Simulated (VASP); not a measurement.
Si49H20: single point with PBE+D3(BJ)

Slab: Si49H20, a slab with vacuum.

```
Si H
1.0
     7.68059    7.68059    0.00000
    -7.68059    7.68059    0.00000
     0.00000    0.00000   23.42765
Si H
49 20
Direct
  0.68503 0.31502 0.40992
  0.81409 0.68231 0.40984
  0.04946 0.95063 0.42851
  0.31771 0.18596 0.40983
  0.96312 0.54021 0.43840
  0.20571 0.79424 0.42740
  0.45980 0.03695 0.43833
  0.53899 0.46103 0.43994
  0.87429 0.39028 0.37740
  0.88320 0.87173 0.37559
  0.12829 0.11685 0.37558
  0.38790 0.37680 0.37802
  0.11311 0.63044 0.37709
  0.36959 0.88679 0.37711
  0.60975 0.12577 0.37737
  0.62324 0.61212 0.37802
  0.99833 0.25219 0.32401
  0.00234 0.74976 0.31203
  0.25027 0.99764 0.31205
  0.49837 0.25114 0.31246
  0.24878 0.50125 0.32521
  0.49880 0.75121 0.32519
  0.74785 0.00170 0.32401
  0.74891 0.50163 0.31247
  0.87271 0.12732 0.26451
  0.87597 0.62504 0.25681
  0.12368 0.87634 0.25564
  0.37496 0.12402 0.25682
  0.12631 0.37464 0.26464
  0.37304 0.62696 0.26516
  0.62539 0.87371 0.26464
  0.62261 0.37742 0.25659
  0.75033 0.24968 0.20257
  0.74827 0.75188 0.20257
  0.99564 0.00437 0.20250
  0.24813 0.25173 0.20257
  0.00295 0.49736 0.20281
  0.25144 0.74856 0.20229
  0.50264 0.99706 0.20281
  0.49544 0.50457 0.20270
  0.87500 0.37500 0.14551
  0.87500 0.87500 0.14551
  0.12500 0.12500 0.14551
  0.37500 0.37500 0.14551
  0.12500 0.62500 0.14551
  0.37500 0.87500 0.14551
  0.62500 0.12500 0.14551
  0.62500 0.62500 0.14551
  0.25500 0.74463 0.52237
  0.95163 0.29837 0.10671
  0.79837 0.45163 0.10671
  0.95163 0.79837 0.10671
  0.79837 0.95163 0.10671
  0.20163 0.04837 0.10671
  0.04837 0.20163 0.10671
  0.45163 0.29837 0.10671
  0.29837 0.45163 0.10671
  0.20163 0.54837 0.10671
  0.04837 0.70163 0.10671
  0.45163 0.79837 0.10671
  0.29837 0.95163 0.10671
  0.70163 0.04837 0.10671
  0.54837 0.20163 0.10671
  0.70163 0.54837 0.10671
  0.54837 0.70163 0.10671
  0.38545 0.77999 0.53441
  0.17262 0.81192 0.56286
  0.23988 0.60929 0.53159
  0.01245 0.98762 0.48781
```

The cell was built by a generator and needn't be a form met in nature.

```yaml
Program: VASP 6.6.1
Task: single point
Functional: PBE
Dispersion: D3(BJ)
Potentials_or_basis: VASP PAW PBE potentials, release 64 (Si, H)
Cutoff: 400 eV
k_mesh: 1 × 1 × 1
Occupations: gaussian, width 0.05 eV
Spin: no spin polarisation
```

| Item | Value |
| --- | --- |
| Largest force | 0.357 eV/Å |
| Band gap on the k mesh | 0.50 eV, direct |
| Dispersion energy per atom | -0.186 eV |

Forces on the atoms (eV/Å):
```
Si   0.011  0.000 -0.007
Si   0.018  0.001 -0.004
Si   0.007  0.000  0.019
Si   0.018 -0.001 -0.004
Si  -0.020  0.004  0.003
Si   0.012  0.000  0.016
Si  -0.020 -0.004  0.002
Si   0.009  0.000  0.001
Si   0.010 -0.002 -0.006
Si  -0.006  0.005 -0.011
Si  -0.006 -0.005 -0.011
Si  -0.001  0.015 -0.007
Si   0.004 -0.001  0.007
Si   0.004  0.001  0.008
Si   0.010  0.002 -0.005
Si   0.000 -0.014 -0.007
Si   0.013  0.000 -0.007
Si  -0.005 -0.006 -0.006
Si  -0.005  0.007 -0.006
Si   0.006 -0.001 -0.005
Si  -0.005  0.005 -0.005
Si  -0.005 -0.005 -0.005
Si   0.013  0.001 -0.006
Si   0.005  0.000 -0.004
Si   0.010  0.000  0.001
Si  -0.007  0.004  0.002
Si  -0.004  0.000 -0.001
Si  -0.007 -0.003  0.002
Si  -0.007 -0.014  0.001
Si   0.006  0.000 -0.012
Si  -0.007  0.014  0.001
Si  -0.007  0.000 -0.005
Si   0.005  0.000  0.002
Si   0.013 -0.005 -0.004
Si   0.015  0.000  0.010
Si   0.013  0.005 -0.004
Si   0.007  0.004 -0.002
Si   0.006  0.000 -0.001
Si   0.007 -0.004 -0.002
Si   0.006  0.000  0.003
Si   0.260  0.025 -0.029
Si  -0.347 -0.019 -0.079
Si  -0.348  0.020 -0.080
Si  -0.323 -0.002 -0.050
Si   0.295  0.000 -0.085
Si   0.295  0.001 -0.084
Si   0.259 -0.024 -0.029
Si  -0.324  0.002 -0.050
Si   0.019 -0.001  0.001
H   -0.274 -0.023 -0.001
H    0.256  0.023  0.075
H   -0.251  0.028  0.092
H    0.284 -0.025 -0.023
H   -0.251 -0.027  0.092
H    0.284  0.025 -0.023
H   -0.250  0.025  0.089
H    0.291 -0.030 -0.012
H   -0.287  0.008 -0.013
H    0.260 -0.016  0.072
H   -0.287 -0.008 -0.013
H    0.260  0.016  0.072
H   -0.274  0.023 -0.001
H    0.256 -0.023  0.075
H   -0.250 -0.025  0.089
H    0.291  0.030 -0.013
H    0.009  0.001 -0.002
H    0.013 -0.005  0.005
H    0.014  0.003 -0.006
H    0.003  0.000 -0.009
```

Levels at points of the mesh, in eV from the valence-band top:
| k point | band 104 | band 105 | band 106 | band 107 | band 108 | band 109 | band 110 | band 111 | band 112 | band 113 |
| --- | --- | --- | --- | --- | --- | --- | --- | --- | --- | --- |
| (0.00, 0.00, 0.00) | -0.48 | -0.37 | -0.28 | -0.14 | 0.00 | 0.50 | 1.12 | 1.20 | 1.27 | 1.28 |

Wall time 110 s on 8 MPI ranks on Intel(R) Xeon(R) 6975P-C (Granite Rapids), on a shared host, peak memory 0.34 GiB a rank.

As with any semilocal functional, this PBE gap is likely too small.
